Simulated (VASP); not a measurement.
Input of a VASP 6.6.1 run:

The input INCAR:

```
SYSTEM = H
ALGO = Normal
BPARAM = 11.95
CPARAM = 0.0093
EDIFF = 1E-6
ENCUT = 400
ISIF = 2
ISMEAR = 0
ISYM = 0
IVDW_NL = 2
LASPH = .TRUE.
LCHARG = .FALSE.
LMIXTAU = .TRUE.
LREAL = .FALSE.
LUSE_VDW = .TRUE.
LWAVE = .FALSE.
METAGGA = R2SCAN
NELM = 60
PREC = Accurate
SIGMA = 0.01
```

File KPOINTS:

```
k-points
0
G
  1 1 1
  0 0 0
```

POSCAR

```
H                                       
1.0
   11.1715072411      0.0000000000      0.0000000000
    0.0000000000     11.6715072411      0.0000000000
    0.0000000000      0.0000000000     12.1715072411
  H             
     2
Selective dynamics
Direct
     0.5029840055999983    0.4878045314999966    0.5275852130999965   F   F   F
     0.4972158830805482    0.5196554777098372    0.4742661171400267   T   T   T
```

Potentials or basis: VASP PAW PBE potentials, release 64 (H).

The run is started by

```console
$ cat potpaw_PBE.64/H/POTCAR > POTCAR
$ mpirun -np 4 vasp_gam > vasp.out
```

(1) Estimate the largest force.

(2) Estimate the gap between the frontier levels.

Answers

(1) 0.300 eV/Å.

(2) 10.89 eV.

Caveat: the PAW data sets were made with another functional, which shifts forces and pressure a little.

Timing: the VASP run behind this (2 atoms in its input) took 7.4 min of wall time on 4 MPI ranks of AMD EPYC 9R45 (Zen 5). The host was shared, so the time is rough.
